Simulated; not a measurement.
Three cubic perovskite compounds, relaxed with r2SCAN. Calculated for a static, non-magnetic cell.

| compound | a (Å) | gap, HSE06 (eV) |
| --- | --- | --- |
| BaTiO3 | 3.994 | 3.21 (R → Γ) |
| BaZrO3 | 4.205 | 4.69 (R → Γ) |
| SrZrO3 | 4.148 | not needed |

Question: What is the misfit strain of a coherent BaTiO3 film on SrZrO3?

Answer: ε∥ = (a_sub − a_film)/a_film = (4.148 − 3.994)/3.994 = +3.86 %: the film is in tension in the plane. At this size it stays coherent for a few layers at most.

Question: By Vegard's law, which share x of BaZrO3 in (BaTiO3)₁₋ₓ(BaZrO3)ₓ matches the substrate?

Answer: (1 − x) × 3.994 + x × 4.205 = 4.148 gives x = (4.148 − 3.994)/(4.205 − 3.994) = 0.730.

Question: Without bowing, what gap would that alloy have?

Answer: (1 − 0.730) × 3.21 + 0.730 × 4.69 = 4.29 eV with HSE06. Bowing would lower it by b x(1 − x) = 0.197 b.

The runs are scalar-relativistic, without spin-orbit coupling.

The meshes of the hybrids are coarse, so their gaps aren't converged to the digits shown.

Cost: 16 timed runs behind this (inputs of 5 atoms) needed 1.4 to 23 s of wall time each (median 7 s), on 2 to 4 threads of AMD EPYC 7R13 (Zen 3) or Intel Xeon Platinum 8375C (Ice Lake), plus one NVIDIA H100 GPU for one of the runs. The hosts were shared, so the times are rough. The program was a development build.
